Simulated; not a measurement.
A run of the program is set up as follows.

The input input.yaml:

```yaml
crystal:
  lattice:
    - [3.38139041, 0.0, 0.0]
    - [0.0, 3.38139041, 0.0]
    - [0.0, 0.0, 3.38139041]
  atoms:
    - { symbol: Hg, position: [0.5, 0.5, 0.5] }
    - { symbol: O, position: [0.0, 0.0, 0.0] }
hamiltonian:
  xc: revpbe
  pseudopotentials: { kind: paw }
  dispersion: d4
kpoints:
  mp_grid: { grid: [8, 8, 8] }
scf:
  occupations: { method: fermi_dirac, width: 0.05 }
output:
  forces: true
  stress: true
  eigenvalues: true
relax:
  f_tol: 0.01
  max_steps: 40
  cell: { stress_tol: 0.05 }
```

Potentials or basis: built-in PAW.

Command:

```console
$ dft run input.yaml --threads 2 --pin off --max-ram 5632MiB --backend cpu --events-out ev --progress --plain --runs-dir out
```

**Question.** What does it give for the space group after relaxing (to 0.05 Å)?

**Answer.** Pm-3m (No. 221).

**Question.** Predict the band gap on the k mesh.

**Answer.** None (metal or under the smearing width).

Step by step:
```tsv
step	energy change (eV)	largest force (eV/Å)	volume (Å³)
1	0.0000	0.0000	38.66
2	-0.5594	0.0000	33.28
3	-0.9048	0.0000	28.42
4	-0.9303	0.0000	26.46
5	-0.9337	0.0000	26.99
6	-0.9336	0.0000	27.03
7	-0.9270	0.0000	27.03
8	-0.9274	0.0000	26.93
9	-0.9271	0.0000	26.93
```

Caveat: the volume moved by over 15 %; the plane-wave basis is chosen anew once the cell has moved, so the energies of steps on either side of that aren't comparable; pairwise dispersion overbinds metals, which lowers pressure and volume; the PAW data sets come from PBE, with cores solved anew for the run's functional, which leaves a small shift of forces and pressure. Spin-orbit coupling is left out, which matters for the levels of Hg.

Timing: the revPBE+D4 cell relaxation behind this (2 atoms in its input) took 7.5 s (wall time) on 2 threads of Arm Neoverse V2, with a peak memory of 0.3 GiB. The host was shared with other jobs. The program was a development build.
